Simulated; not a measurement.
All numbers below come from DFT PBE, scalar-relativistic, plane waves, PAW. All cells share a 420 eV cutoff and Γ-centred k meshes spaced at most about 0.3 Å⁻¹ (about 0.25 or finer for metals, 2π included). Spin is collinear.

These are static total energies at zero pressure.

Question: Order these relaxed structures of CaAlO4 by energy, lowest first, with the energy over the lowest of them.
A.
(parallel moments up to 0.6 μB)
```cif
data_structure
_symmetry_space_group_name_H-M 'P-43m'
_symmetry_Int_Tables_number 215
_cell_length_a 4.6197
_cell_length_b 4.6197
_cell_length_c 4.6197
_cell_angle_alpha 90.000
_cell_angle_beta 90.000
_cell_angle_gamma 90.000
_cell_volume 98.59
loop_
_atom_site_label
_atom_site_type_symbol
_atom_site_symmetry_multiplicity
_atom_site_Wyckoff_symbol
_atom_site_fract_x
_atom_site_fract_y
_atom_site_fract_z
_atom_site_occupancy
Ca1 Ca 1 a 0.00000 0.00000 0.00000 1
Al1 Al 1 b 0.50000 0.50000 0.50000 1
O1 O 4 e 0.71933 0.71933 0.71933 1
```

B.
(parallel moments up to 0.7 μB)
```cif
data_structure
_symmetry_space_group_name_H-M 'P4/mmm'
_symmetry_Int_Tables_number 123
_cell_length_a 3.6315
_cell_length_b 3.6315
_cell_length_c 5.0751
_cell_angle_alpha 90.000
_cell_angle_beta 90.000
_cell_angle_gamma 90.000
_cell_volume 66.93
loop_
_atom_site_label
_atom_site_type_symbol
_atom_site_symmetry_multiplicity
_atom_site_Wyckoff_symbol
_atom_site_fract_x
_atom_site_fract_y
_atom_site_fract_z
_atom_site_occupancy
Ca1 Ca 1 d 0.50000 0.50000 0.50000 1
Al1 Al 1 a 0.00000 0.00000 0.00000 1
O1 O 4 i 0.50000 0.00000 0.79833 1
```

C.
(no moments)
```cif
data_structure
_symmetry_space_group_name_H-M 'P4/mmm'
_symmetry_Int_Tables_number 123
_cell_length_a 3.3258
_cell_length_b 3.3258
_cell_length_c 5.8159
_cell_angle_alpha 90.000
_cell_angle_beta 90.000
_cell_angle_gamma 90.000
_cell_volume 64.33
loop_
_atom_site_label
_atom_site_type_symbol
_atom_site_symmetry_multiplicity
_atom_site_Wyckoff_symbol
_atom_site_fract_x
_atom_site_fract_y
_atom_site_fract_z
_atom_site_occupancy
Ca1 Ca 1 a 0.00000 0.00000 0.00000 1
Al1 Al 1 d 0.50000 0.50000 0.50000 1
O1 O 4 i 0.50000 0.00000 0.71141 1
```

Answer: C (0 meV/atom), B (26 meV/atom), A (40 meV/atom). Forms: C P4/mmm; B P4/mmm; A P-43m. Counting O atoms around Al and Ca (those within 1.25 times the shortest such distance or 1.15 times the sum of covalent radii): C has Ca 8, Al 8; B has Ca 8, Al 8; A has Ca 4, Al 4. All come from invented guesses.

For metals, differences of a few meV/atom aren't resolved. The magnetic state reached may not be the lowest. Cells relaxed within their symmetry can be saddle points. Some types were kept out of the candidates beforehand, so the set may lack a known form.
